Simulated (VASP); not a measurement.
The system is Ga2PN.

```
Ga P N
1.0
     2.50043   -4.51257    0.00000
     2.50043    4.51257    0.00000
     0.00000    0.00000    3.24737
Ga P N
2 1 1
Direct
  0.67184 0.32816 0.50000
  0.32816 0.67184 0.50000
  0.00000 0.00000 0.00000
  0.50000 0.50000 0.00000
```

The cell was built by a generator and needn't be a form met in nature.

| Item | Value |
| --- | --- |
| Program | VASP 6.6.1 |
| Task | relaxation of cell and atoms |
| Functional | PBE |
| Potentials or basis | VASP PAW PBE potentials, release 64 (Ga_d, P, N) |
| Cutoff | 520 eV |
| k mesh | 4 × 4 × 5 |
| Occupations | gaussian, width 0.15 eV |
| Spin | no spin polarisation |

At the start: pressure -11.6 GPa; volume 18.32 Å³/atom.

Problem. How do energy, volume and symmetry change on relaxing?

Solution. Over 11 steps the energy falls by 220.3 meV/atom and the volume is 14.04 Å³/atom (-23.4 %); space group Cmmm (No. 65, to 0.05 Å).

The path:
```csv
step,energy change (eV),largest force (eV/Å),pressure (GPa),volume (Å³)
1,0.0000,0.4455,-11.57,73.28
2,-0.6410,1.1209,-1.70,60.13
3,-0.6436,1.2233,-0.37,59.49
4,-0.7597,0.6967,-0.15,57.27
5,-0.7904,0.0001,4.42,54.12
6,-0.8003,0.3175,2.16,55.19
7,-0.8000,0.1938,3.67,54.89
8,-0.8618,0.2328,-0.38,56.64
9,-0.8623,0.3064,-2.07,56.95
10,-0.8624,0.2088,-1.13,56.79
11,-0.8811,0.0666,-0.42,56.16
```

Final structure:
```yaml
crystal:
  lattice:
    - [2.38993, -3.85569, 0.00000]
    - [2.38993, 3.85569, 0.00000]
    - [0.00000, 0.00000, 3.04717]
  atoms:
    - { symbol: Ga, position: [0.68955, 0.31045, 0.50000] }
    - { symbol: Ga, position: [0.31045, 0.68955, 0.50000] }
    - { symbol: P, position: [0.00000, 0.00000, 0.00000] }
    - { symbol: N, position: [0.50000, 0.50000, 0.00000] }
```

Caveat: the k mesh is coarse (spacing up to 0.39 Å⁻¹), so the values aren't converged; the volume moved by over 15 % at a fixed basis, so the end points are rough.

The PBE cell relaxation behind this (4 atoms in its input) took 48 s on 2 MPI ranks of Intel Xeon Platinum 8375C (Ice Lake). Command: `mpirun -np 2 vasp_std > vasp.out`. The host was shared with other jobs.
